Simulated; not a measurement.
The elements of this relaxed trial crystal are hidden behind letters.

```
lattice vectors (Å)
   6.5344    0.0000    0.0000
  -3.2672    5.6590    0.0000
   0.0000    0.0000   12.6201
fractional positions
X 0.3333 0.6667 0.9139
X 0.6667 0.3333 0.4139
X 0.6667 0.3333 0.0861
X 0.3333 0.6667 0.5861
X 0.3333 0.6667 0.2500
X 0.6667 0.3333 0.7500
Z 0.0000 0.0000 0.0000
Z 0.0000 0.0000 0.5000
Z 0.0000 0.0000 0.2500
Z 0.0000 0.0000 0.7500
```

The calculation used DFT PBE, scalar-relativistic, plane waves, PAW. Cutoff 420 eV, Γ-centred 6×6×4 mesh (10-atom cell), Gaussian smearing of 0.10 eV, no spin polarisation.

```
Space group                               : P6_3/mmc (No. 194)
Conventional cell                         : a = 6.534 Å, c = 12.620 Å
Volume per atom                           : 46.67 Å³
Density                                   : 2.76 g/cm³
Energy over the elements                  : +0.19 eV/atom
Gap on the 6×6×4 mesh of the 10-atom cell : 0 eV (a metal)
```

Energies are uncorrected and count from the elements' standard states at the same level.

Question: X is an s-block element of period 5 and Z is a d-block element of period 4. Which elements are they?

Answer: X = Rb, Z = Zn, so the formula is Rb3Zn2. Density times volume gives a mean mass of 2.76 × 46.67/1.6605 = 77.6 u per atom, and this set has 77.4 u. Among the elements that the hints allow, only these give it. Rb on a site of symmetry 3m is surrounded by 3 Zn at 3.93 Å, 8 Rb at 4.14–4.35 Å and 3 Zn at 4.30 Å; Rb on a site of symmetry -6m2 has 3 Zn at 3.77 Å and 8 Rb at 4.24–4.30 Å; Zn on a site of symmetry -3m has 2 Zn at 3.16 Å and 6 Rb at 3.93 Å; 1 more site not described.

Symmetry constrained the relaxation, so the result can be a saddle point. Another cell of the same search, in R-3c, lies 48 meV/atom lower, so this cell isn't the stable form at this level.

Cost: 3 of the runs behind this (PBE cell relaxation; inputs of 10 atoms) took 90 s to 9 min of wall time each, on one thread of Arm Neoverse V1. Launch command: `dft run input.yaml --threads 1 --pin off --max-ram 2560MiB --backend cpu --events-out ev --progress --plain --runs-dir out`. The hosts were shared, so the times are rough. The program was a development build.
